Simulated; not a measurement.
# ReO3-type ThI3

Level of theory: DFT, PBE, scalar-relativistic, no spin polarisation; plane waves to 420 eV with PAW datasets, 6×6×6 k-mesh, Gaussian smearing of 0.05 eV. The datasets are the program's generated set soft_2.

```
Th I
1.0
     6.17738    0.00000    0.00000
     0.00000    6.17738    0.00000
     0.00000    0.00000    6.17738
Th I
1 3
Direct
  0.00000 0.00000 0.00000
  0.50000 0.00000 0.00000
  0.00000 0.00000 0.50000
  0.00000 0.50000 0.00000
```

This is a trial structure; measured cells of the compound in the Crystallography Open Database are in space group Cccm. The ideal cubic cell shuts out tilts of the octahedra, which such structures often take.

The cell above was scaled in volume, its shape and atoms being fixed by the lattice's symmetry. Energies are counted from the cell above.

Cell and atoms are those of this level's equilibrium.

| V (Å³/atom) | ΔE (meV/atom) | P from the stress (GPa) |
| --- | --- | --- |
| 55.691 | 15.75 | 1.65 |
| 56.575 | 8.06 | 1.15 |
| 57.754 | 1.93 | 0.54 |
| 58.932 | 0.00 | 0.00 |
| 60.111 | 1.82 | -0.48 |
| 61.289 | 6.96 | -0.90 |
| 63.057 | 20.08 | -1.45 |
| 64.825 | 38.72 | -1.90 |

Q: Do the energies and the pressures agree? Compare −ΔE/ΔV between neighbouring points (1 meV/Å³ = 0.1602 GPa) with the mean of their pressures.

A: 
| interval (Å³/atom) | −ΔE/ΔV (GPa) | mean P (GPa) |
| --- | --- | --- |
| 55.69 to 56.57 | 1.4 | 1.4 |
| 56.57 to 57.75 | 0.8 | 0.8 |
| 57.75 to 58.93 | 0.3 | 0.3 |
| 58.93 to 60.11 | -0.2 | -0.2 |
| 60.11 to 61.29 | -0.7 | -0.7 |
| 61.29 to 63.06 | -1.2 | -1.2 |
| 63.06 to 64.83 | -1.7 | -1.7 |
They differ by 0.01 GPa at most.

Q: What do the two routes give for V0, B0 and B0′?

A: A third-order Birch–Murnaghan fit of the energies: V0 = 58.92 Å³/atom, B0 = 25 GPa, B0′ = 5.0. A polynomial of P in ln V, with B = −dP/d ln V at P = 0: V0 = 58.93 Å³/atom, B0 = 25 GPa, B0′ = 5.0.

B0·V0 = 25.4 GPa × 58.92 Å³ = 9.34 eV/atom sets the scale: near the minimum ΔE ≈ ½ B0 V0 x², with x = V/V0 − 1, and a pressure of 0.25 GPa squeezes the volume by about 1 %. At the ends of the curve: x = −5.5 % predicts 14.1 meV/atom and the run gives 15.7; x = +10.0 % predicts 46.8 meV/atom and the run gives 38.7. Compression costs more and expansion less than the parabola says, since the crystal stiffens as it shrinks; B0′ measures that.

No spin–orbit coupling, a notable omission for heavy elements. The cell is a metal with an odd number of electrons, and spin polarisation wasn't tried. The program warned that the potential is rough where the density is thin (voids or gaps), so long spacings are poorly fixed.

Cost: 8 of the runs behind this (PBE single point; inputs of 4 atoms) took 4.7 to 36 s of wall time each (median 5.1 s), on 2 threads of Arm Neoverse V2. Launch command: `dft run input.yaml --threads 2 --pin off --max-ram 3072MiB --backend cpu --events-out ev --progress --plain --runs-dir out`. The hosts were shared, and the program was a development build.
